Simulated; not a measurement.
Computed with DFT PBE, scalar-relativistic, plane waves, PAW. All cells share a 420 eV cutoff and Γ-centred k meshes spaced about 0.3 Å⁻¹ or finer (0.25 for metals, 2π included). No spin polarisation in the final relaxations.

These are static total energies at zero pressure. All come from trial cells, and lower structures may exist.

Task: Order these relaxed structures of LiTaBe₂N₃ by energy, lowest first, with the energy over the lowest of them.
A.

```
Li Ta Be N
1.0
     5.75704   -1.44563    0.00000
     5.75704    1.44563    0.00000
    -0.07559    0.00000    4.27891
Li Ta Be N
1 1 2 3
Direct
  0.34000 0.34000 0.27462
  0.72153 0.72153 0.75173
  0.49214 0.49214 0.81195
  0.13551 0.13551 0.19623
  0.06891 0.06891 0.84851
  0.70238 0.70238 0.27743
  0.35202 0.35202 0.77703
```

B.

```
Li Ta Be N
1.0
     4.98996    0.00000    0.00000
    -2.49498    4.32143    0.00000
     0.00000    0.00000    5.92046
Li Ta Be N
1 1 2 3
Direct
  0.00000 0.00000 0.92868
  0.00000 0.00000 0.35693
  0.33333 0.66667 0.21149
  0.66667 0.33333 0.21149
  0.65969 0.00000 0.21659
  0.00000 0.65969 0.21659
  0.34031 0.34031 0.21659
```

Result: A (0 meV/atom), B (241 meV/atom). Forms: A Cm; B P31m. Counting N atoms around Be, Li and Ta (those within 1.25 times the shortest such distance or 1.15 times the sum of covalent radii; the shortest distance is added where it is long for a bond): A has Li 4, Ta 6, Be 3; B has Li 3 from 2.4 Å, Ta 3, Be 3.

Spin–orbit coupling, which can matter for Ta, is left out. A magnetic state wasn't ruled out in cells without spin, among them P31m. With atoms moved at random, Cm came back. Without a clear test, and held by symmetry: P31m. Some candidate types were left out of the draw beforehand, so a known form may be missing.

Timing: 4 of the runs behind this (inputs of 7 atoms; 2 unconverged or failed) lasted 37 s to 6.1 min of wall time each, on one thread of Arm Neoverse V1. Launch command: `dft run input.yaml --threads 1 --pin off --max-ram 2560MiB --backend cpu --events-out ev --progress --plain --runs-dir out`. The hosts were shared, and the program was a development build.
